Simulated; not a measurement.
**Bi started on an In site in zincblende InP, 64 atoms, charge 0**

All numbers below come from an electronic-structure code, DFT, PBEsol, PAW, plane waves.

Command:

```sh
dft run in.yaml --threads 8 --pin off --max-ram 118750MiB --runs-dir r --events-out ev --progress --plain --backend cuda --devices 0, --max-vram 170GiB
```

The input less its lattice and atoms:

```yaml
crystal:
  symmetry: { detect: false }
kpoints:
  mp_grid: { grid: [1, 1, 1], shift: [0.25, 0.25, 0.25] }
hamiltonian:
  xc: pbesol
scf:
  occupations: { method: fermi_dirac, width: 0.01 }
relax:
  f_tol: 0.03
  max_steps: 80
  escape_saddle: false
  adjacent_minimum: "off"
output:
  forces: true
  eigenvalues: true
  populations: true
```

Start:

```xyz
64
Lattice="11.7560 0.0000 0.0000 0.0000 11.7560 0.0000 0.0000 0.0000 11.7560" Properties=species:S:1:pos:R:3 pbc="T T T"
In    0.0326    0.0008   11.7309
In   11.7451   11.7463    5.8640
In    0.0186    5.8818   11.7494
In   11.7508    5.9007    5.8675
In    5.8637   11.7395   11.7536
In    5.8385    0.0109    5.8316
In    5.8758    5.8662   11.7253
In    2.9383    2.9555   11.7529
In    2.9535    2.9648    5.8882
In    2.9603    8.8083   11.7539
In    2.9136    8.8483    5.8794
In    8.8090    2.9361   11.7533
In    8.7871    2.9531    5.8696
In    8.8377    8.8423   11.7372
In    8.8052    8.8046    5.9004
In    2.9504    0.0293    2.9466
In    2.9416   11.7437    8.8036
In    2.9823    5.8807    2.9540
In    2.9540    5.8659    8.8278
In    8.7986    0.0008    2.9166
In    8.8594    0.0064    8.8201
In    8.8086    5.8972    2.9280
In    8.7926    5.8951    8.8051
In   11.7380    2.9226    2.9702
In    0.0255    2.9215    8.7829
In   11.7364    8.8094    2.9260
In   11.7468    8.8060    8.8346
In    5.8729    2.9715    2.9221
In    5.8901    2.9392    8.7945
In    5.8310    8.7835    2.8903
In    5.8604    8.7837    8.8250
Bi    5.8933    5.8731    5.8805
P     1.4313    1.4822    1.4652
P     1.4391    1.4741    7.3176
P     1.4751    7.3422    1.4517
P     1.4531    7.3234    7.3530
P     7.3639    1.4707    1.4937
P     7.3393    1.4808    7.3511
P     7.3302    7.3448    1.5039
P     7.3456    7.3707    7.3511
P     4.4135    4.4163    1.4896
P     4.3923    4.4423    7.3238
P     4.4428   10.2808    1.4681
P     4.4288   10.2672    7.3565
P    10.2818    4.4201    1.4809
P    10.3159    4.3944    7.3414
P    10.2750   10.2917    1.4683
P    10.2759   10.2802    7.3749
P     4.4110    1.4424    4.4180
P     4.4060    1.4515   10.2683
P     4.3995    7.3632    4.3779
P     4.3651    7.3895   10.3029
P    10.2657    1.4666    4.4395
P    10.2651    1.4687   10.2987
P    10.2419    7.3369    4.4122
P    10.2898    7.3605   10.2793
P     1.4721    4.4208    4.4302
P     1.4427    4.4159   10.2864
P     1.4869   10.2889    4.3838
P     1.5068   10.3226   10.3096
P     7.3909    4.3752    4.4187
P     7.3508    4.4311   10.2791
P     7.3642   10.2789    4.4356
P     7.3654   10.2982   10.3149
```

Steps:

| step | energy less the first (eV) | largest force component (eV/Å) |
| --- | --- | --- |
| start | 0.000 | 1.569 |
| 1 | -0.942 | 0.121 |
| 2 | -0.961 | 0.165 |
| 3 | -0.983 | 0.030 |

A structure on the way, about -0.94 eV from the start:

```
In Bi P
1.0
    11.75602    0.00000    0.00000
     0.00000   11.75602    0.00000
     0.00000    0.00000   11.75602
In Bi P
31 1 32
Cartesian
  0.0140 0.0036 11.7493
  11.7454 11.7408 5.8576
  0.0022 5.8710 0.0007
  11.7528 5.8881 5.8749
  5.8714 0.0005 11.7471
  5.8713 0.0018 5.8560
  5.8826 5.8803 11.7483
  2.9321 2.9387 11.7537
  2.9175 2.9339 5.8822
  2.9412 8.8270 0.0151
  2.8945 8.8577 5.8886
  8.8211 2.9439 0.0075
  8.8389 2.9083 5.8894
  8.8238 8.8307 11.7538
  8.8316 8.8488 5.8749
  2.9342 0.0192 2.9313
  2.9420 0.0007 8.8066
  2.9310 5.8844 2.9308
  2.9055 5.8774 8.8531
  8.8080 11.7538 2.9346
  8.8323 0.0062 8.8193
  8.8369 5.8902 2.9020
  8.8454 5.8685 8.8323
  11.7390 2.9336 2.9604
  0.0086 2.9272 8.8030
  11.7458 8.8152 2.9315
  0.0063 8.8177 8.8360
  5.8805 2.9340 2.9159
  5.8876 2.9103 8.8308
  5.8713 8.8383 2.8967
  5.8643 8.8389 8.8558
  5.8718 5.8682 5.8436
  1.4576 1.4821 1.4746
  1.4607 1.4484 7.3355
  1.4645 7.3460 1.4621
  1.4616 7.3487 7.3505
  7.3428 1.4658 1.4616
  7.3401 1.4560 7.3439
  7.3452 7.3510 1.4582
  7.4206 7.4326 7.4387
  4.4068 4.4093 1.4657
  4.3237 4.3338 7.4704
  4.4056 10.3108 1.4661
  4.4151 10.2833 7.3437
  10.2958 4.4094 1.4681
  10.2887 4.4074 7.3446
  10.2898 10.2936 1.4651
  10.2966 10.2840 7.3609
  4.4050 1.4788 4.4066
  4.4008 1.4715 10.2870
  4.3035 7.4916 4.3221
  4.3920 7.3513 10.2986
  10.2795 1.4507 4.4114
  10.2876 1.4774 10.2871
  10.2731 7.3479 4.4104
  10.2880 7.3508 10.2957
  1.4689 4.4154 4.4033
  1.4545 4.3964 10.2923
  1.4596 10.2940 4.3863
  1.4807 10.2924 10.2878
  7.4919 4.3056 4.3155
  7.3428 4.4125 10.2811
  7.3351 10.2753 4.3993
  7.3539 10.2927 10.2865
```

End:

```xyz
64
Lattice="11.7560 0.0000 0.0000 0.0000 11.7560 0.0000 0.0000 0.0000 11.7560" Properties=species:S:1:pos:R:3 pbc="T T T"
In    0.0055    0.0075    0.0028
In   11.7372   11.7412    5.8719
In   11.7377    5.8763   11.7392
In    0.0100    5.8834    5.8783
In    5.8734   11.7411   11.7381
In    5.8788    0.0138    5.8775
In    5.8798    5.8827    0.0083
In    2.9470    2.9522    0.0213
In    2.9186    2.9246    5.9130
In    2.9307    8.8324    0.0079
In    2.8900    8.8835    5.8921
In    8.8282    2.9357    0.0073
In    8.8764    2.8963    5.8916
In    8.8155    8.8209   11.7460
In    8.8160    8.8225    5.8541
In    2.9488    0.0257    2.9487
In    2.9313    0.0103    8.8274
In    2.9197    5.9137    2.9180
In    2.8914    5.8941    8.8791
In    8.8280    0.0102    2.9293
In    8.8167   11.7504    8.8144
In    8.8759    5.8952    2.8927
In    8.8201    5.8556    8.8185
In    0.0205    2.9524    2.9497
In    0.0061    2.9327    8.8280
In    0.0055    8.8308    2.9304
In   11.7457    8.8176    8.8161
In    5.9084    2.9218    2.9173
In    5.8900    2.8933    8.8791
In    5.8897    8.8791    2.8927
In    5.8528    8.8226    8.8190
Bi    5.8047    5.8074    5.8005
P     1.4725    1.4761    1.4735
P     1.4383    1.4419    7.3482
P     1.4381    7.3524    1.4384
P     1.4708    7.3532    7.3498
P     7.3490    1.4422    1.4379
P     7.3494    1.4743    7.3501
P     7.3498    7.3542    1.4698
P     7.3660    7.3699    7.3700
P     4.4171    4.4207    1.4915
P     4.3048    4.3078    7.5323
P     4.3936   10.3186    1.4533
P     4.4011   10.3080    7.3492
P    10.3144    4.3971    1.4539
P    10.3042    4.4045    7.3494
P    10.2831   10.2861    1.4569
P    10.2715   10.2745    7.3415
P     4.4160    1.4982    4.4185
P     4.3922    1.4543   10.3175
P     4.3009    7.5336    4.3039
P     4.4015    7.3535   10.3032
P    10.3146    1.4563    4.3926
P    10.2813    1.4612   10.2828
P    10.3027    7.3542    4.4017
P    10.2715    7.3458   10.2729
P     1.4943    4.4212    4.4173
P     1.4505    4.3970   10.3155
P     1.4508   10.3196    4.3925
P     1.4574   10.2849   10.2813
P     7.5279    4.3051    4.3016
P     7.3494    4.4042   10.3024
P     7.3494   10.3072    4.4001
P     7.3425   10.2767   10.2711
```

The run converged.

Time: 4.5 s of wall time on one NVIDIA GB200 with 8 processor threads, on a host shared with other runs; peak host memory 2 GiB.

Question: How much energy did the relaxation gain, and which atom moved most?

Answer: 0.98 eV in 3 steps, from a start with small random displacements; atom 42 (P) moved 0.26 Å, the median atom 0.04 Å (drift of the whole cell removed).

The one k point has no symmetry partners, which can distort the end along one axis.
